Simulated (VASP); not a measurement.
# Pb: self-consistent run

Pb, P-3m1 (no. 164), 2 atoms in the cell. PBE; PAW potentials Pb_d (PBE set).

The cell is changed on purpose: last atom moved by 0.08 Å along z, cell strained by -1.0% along z.

What the run is for: all.

## Input

INCAR:
```
SYSTEM = Pb
GGA      = PE             ! functional
ISMEAR   = 1              ! smearing method
SIGMA    = 0.05           ! smearing width, eV
LWAVE    = .False.        ! write WAVECAR
LCHARG   = .False.        ! write CHGCAR
ISIF     = 2              ! what is computed and relaxed
PREC     = Accurate       ! precision mode
LASPH    = .True.         ! aspherical terms in the spheres
LREAL    = .False.        ! projectors in reciprocal space
ALGO     = Normal         ! electronic algorithm
EDIFF    = 1E-8           ! SCF threshold, eV
NELM     = 120            ! most SCF steps
GGA_COMPAT= .False.      
ENCUT    = 620            ! plane-wave cutoff, eV
KPAR     = 2            
NBANDS   = 34             ! bands
```

KPOINTS:
```
Automatic mesh
0
Gamma
  17 17 10
  0 0 0
```

POSCAR:
```
Pb
1.0
    3.4800000000      0.0000000000      0.0000000000
   -1.7400000000      3.0137684052      0.0000000000
    0.0000000000      0.0000000000      5.5341000000
Pb
2
Direct
    0.6666666700      0.3333333300      0.7500000000
    0.3333333300      0.6666666700      0.2643112700
```

Commands:
```
cat potpaw_PBE.64/Pb_d/POTCAR > POTCAR
mpirun -np 2 vasp_std > vasp.out
```

## Result

- Pressure (GPa): 4.92
- Gap on the mesh (eV): 0.000
- Fermi level (eV): 7.731

The largest force is 0.275 eV/A.

VASP 6.6.1 took 203 s on 2 cores (Intel Xeon Platinum 8488C (Sapphire Rapids)), a shared host.
